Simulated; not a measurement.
An input:

```yaml
crystal:
  lattice:
    - [-2.9873304472, 2.5836584696, 1.3065050202]
    - [2.5836584696, -2.9873304472, 1.3065050202]
    - [2.2405966391, 2.2405966391, -2.0458309866]
  atoms:
    - { symbol: Ru, position: [0.981302685, 0.018697315, 1.0] }
    - { symbol: Ru, position: [0.768697315, 0.231302685, 0.5] }
hamiltonian:
  xc: lda
  pseudopotentials:
    kind: paw_fr
    paw:
      Ru: "pseudopotentials/Ru.paw"
basis:
  ecutwfc: 420
  fft_grid_basis: typed
kpoints:
  mp_grid: { grid: [17, 17, 12], shift: [0, 0, 0] }
magnetization:
  noncollinear: true
  spin_orbit: true
scf:
  occupations: { method: fermi_dirac, width: 0.1 }
```

Terminal output

```
Warning: the record states the generating functional pbe (its physics header spells it `PBE`), which answers neither for hamiltonian.xc's functional nor for the lda family's — results may be inconsistent (PPs are generated against a specific XC)
Engine: dft, x86_64-unknown-linux-gnu
Pseudopotentials: kind: paw_fr
Pseudopotential: Ru, paw_fr, valence charge 16, recommended cutoff 420 eV (normal) 
Functional definition: SPW92
  exchange = slater_x
  correlation = pw_c
non-collinear run that drives no moment, with spin-orbit: no starting moment large enough to seed its density (crystal.atoms[].spin), no starting occupations that ask for one, no magnetisation constraint and no magnetic field, so the semilocal B_xc is pinned to zero
Crystal: 2 atoms, lattice volume = 28.016 Å³
Basis set: ecut = 420 eV, 541 PW (Γ)
Bands: 40, of which v1, the nominal top of the filled ones, is band 32 counted from 1 (31 counted from 0)
Symmetry: 4 space group operations + 4 with time reversal
Magnetic group: BNS 15.86 (UNI 93), of the structure as read, at distance tolerance 3.0e-5 Å
k-points: 927 of 3468
Projection manifold: j_resolved (fully-relativistic pseudo-atomic orbitals)
Non-local potential: Ru, projectors of the file, l = 0: 3, l = 1: 4, l = 2: 4, l = 3: 2
PAW form: soft (Blöchl's): semilocal exchange-correlation on the pseudo side does not see the compensation charge
PAW frozen core: Ru, regenerated for the run's functional, and the local potential with it (the file was generated under x = pbe(κ = 0.804, μ = 0.2195149727645171), c = pbe(β = 0.06672455060314922))
PAW one-centre angular grid: Ru, 590 points (default); XC on 64 Gauss nodes
Initial density: superposition of atomic densities (chi_scale 0.1, normalization cell)
Initial wavefunctions: pseudopotential atomic-orbital guess
Functional: x = slater, c = lda
SCF iter   1: F=—  HF=-11520.280181 eV  |F-HF|=—  |Δ(HF+E_count)|=         —  Δρ=1.21e-1  dr2=3.88e0  dr2_m=0.00e0 (ungated)  ethr=3.10e-3  |M|=0.00e0 ∫|m|=0.00e0 μB  |m|>n=0.0e0 m-floor=0.0e0 τ_xc=0.0e0  β_m=0.30  ⟨swp⟩=7.9  Hψ=90314  notcnv=0
SCF iter   2: F=—  HF=-11519.514342 eV  |F-HF|=—  |Δ(HF+E_count)|=   7.66e-1  Δρ=8.04e-2  dr2=1.69e0  dr2_m=0.00e0 (ungated)  ethr=3.10e-3  |M|=0.00e0 ∫|m|=0.00e0 μB  |m|>n=0.0e0 m-floor=0.0e0 τ_xc=0.0e0  β_m=0.58  ⟨swp⟩=2.5  Hψ=33645  notcnv=0
SCF iter   3: F=—  HF=-11518.939006 eV  |F-HF|=—  |Δ(HF+E_count)|=   5.75e-1  Δρ=1.07e-2  dr2=2.78e-2  dr2_m=0.00e0 (ungated)  ethr=3.10e-3  |M|=0.00e0 ∫|m|=0.00e0 μB  |m|>n=0.0e0 m-floor=0.0e0 τ_xc=0.0e0  β_m=0.61  ⟨swp⟩=3.1  Hψ=36160  notcnv=0
SCF iter   4: F=—  HF=-11518.942593 eV  |F-HF|=—  |Δ(HF+E_count)|=   3.59e-3  Δρ=5.34e-3  dr2=1.33e-2  dr2_m=0.00e0 (ungated)  ethr=8.69e-5  |M|=0.00e0 ∫|m|=0.00e0 μB  |m|>n=0.0e0 m-floor=0.0e0 τ_xc=0.0e0  β_m=0.54  ⟨swp⟩=2.0  Hψ=36105  notcnv=0
SCF iter   5: F=—  HF=-11518.940724 eV  |F-HF|=—  |Δ(HF+E_count)|=   1.87e-3  Δρ=1.02e-3  dr2=5.27e-4  dr2_m=0.00e0 (ungated)  ethr=4.17e-5  |M|=0.00e0 ∫|m|=0.00e0 μB  |m|>n=0.0e0 m-floor=0.0e0 τ_xc=0.0e0  β_m=0.71  ⟨swp⟩=2.0  Hψ=25811  notcnv=0
SCF iter   6: F=—  HF=-11518.940692 eV  |F-HF|=—  |Δ(HF+E_count)|=   3.18e-5  Δρ=1.74e-4  dr2=8.56e-6  dr2_m=0.00e0 (ungated)  ethr=1.65e-6  |M|=0.00e0 ∫|m|=0.00e0 μB  |m|>n=0.0e0 m-floor=0.0e0 τ_xc=0.0e0  β_m=0.75  ⟨swp⟩=2.0  Hψ=26024  notcnv=0
SCF iter   7: F=—  HF=-11518.940693 eV  |F-HF|=—  |Δ(HF+E_count)|=   7.85e-7  Δρ=2.55e-5  dr2=9.47e-8  dr2_m=0.00e0 (ungated)  ethr=3.13e-10  |M|=0.00e0 ∫|m|=0.00e0 μB  |m|>n=0.0e0 m-floor=0.0e0 τ_xc=0.0e0  β_m=0.73  ⟨swp⟩=2.0  Hψ=62752  notcnv=0
SCF iter   8: F=-11518.940693 eV  HF=-11518.940693 eV  |F-HF|=6.55e-10  |Δ(HF+E_count)|=   1.54e-8  Δρ=4.60e-6  dr2=1.73e-9  dr2_m=0.00e0 (ungated)  ethr=2.96e-10  |M|=0.00e0 ∫|m|=0.00e0 μB  |m|>n=0.0e0 m-floor=0.0e0 τ_xc=0.0e0  ⟨swp⟩=1.0  Hψ=53956  notcnv=0
SCF 1 converged in 8 iterations: F = -11518.940693 eV  dr2 = 1.73e-9
SCF converged after 8 iterations
Magnetization: |M| = 0.0000 μB,  M = (+0.0000, +0.0000, +0.0000) μB
Absolute magnetization: 0.0000 μB (∫|m|)
  site 0: m = (+0.0000, +0.0000, +0.0000) μB, |m| = 0.0000 μB  (R = 1.04 Å)
  site 1: m = (+0.0000, +0.0000, +0.0000) μB, |m| = 0.0000 μB  (R = 1.04 Å)
Free energy (F): -11518.940693 eV
Harris-Foulkes:  -11518.940693 eV  (|F-HF|=6.55e-10)
Internal energy: -11518.890372 eV  (E = F + TS)
E sigma→0 (E₀):  -11518.915532 eV
Entropy (-TS):   -0.050320 eV (-25.160 meV/atom)
Fermi energy:    22.357369 eV
--- Per-component energies (eV) ---
  E_band       = -143.044582
  E_kinetic    = 1031.336576
  E_local      = -2736.619865  (includes V_loc(G=0)·N_el)
  E_nonlocal   = 697.327364
  E_hartree    = 896.814313
  E_xc         = -379.446345
  E_vxc        = -478.303890  (∫ρ·V_xc dr)
  E_paw        = -6685.707765  (= ΣΔE_a)
  E_vpaw       = -450.413664  (= ΣTr[D̂ρ^β])
  E_aug_tail   = -0.000467  (compensation charges beyond the density's cutoff)
  E_ewald      = -4343.742900
  E_core_change = 1.148717  (= ΣΔE_core)
  E_smearing   = -0.050320  (= −TS)
  E_closure    = 0.000000  (closes the sum)
  Σ components = -11518.940693   (vs F -11518.940693, Δ=0.00e0)
```

The run behind this (2 atoms in its input) took 35 s of wall time on 2 threads of Intel Xeon 6975P-C (Granite Rapids). The host was shared, so the time is rough. The program was a development build.
